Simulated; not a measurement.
Crystal: TaTe.

```
Ta Te
1.0
     3.61695    0.00000    0.00000
     0.00000    3.61695    0.00000
     0.00000    0.00000    3.61695
Ta Te
1 1
Direct
  0.00000 0.00000 0.00000
  0.50000 0.50000 0.50000
```

The cell was built by a generator and needn't be a form met in nature.

Program: an electronic-structure code. Alike in all runs: task single point; potentials or basis all-electron PAW datasets made for the crystal; no spin polarisation; cell as given; k mesh 4 × 4 × 4; smearing fermi-dirac 0.05 eV; the mesh is coarse, so values aren't converged.

Task: Order these runs on this cell by their pressure, lowest first.
A. level PBE; cutoff (eV) 400
B. level PBE0; cutoff (eV) 450; share of exact exchange 0.25
C. level PBE with a typed share of exact exchange; cutoff (eV) 450; share of exact exchange 0.4

Result: C (-22.5 GPa), B (-20.4 GPa), A (-16.6 GPa).

Caveats: all runs use coarse meshes; the k mesh is thin for a metal, which can move the energy by tens of meV per atom.

Timing: 3 timed runs behind this (inputs of 2 atoms) took 14 s to 10 min of wall time each, on one thread of AMD EPYC 7571. Of these: PBE single point, 14 s; PBE0 single point, 10 min. This isn't a like-for-like benchmark. The hosts were shared, so the times are rough. The program was a development build.
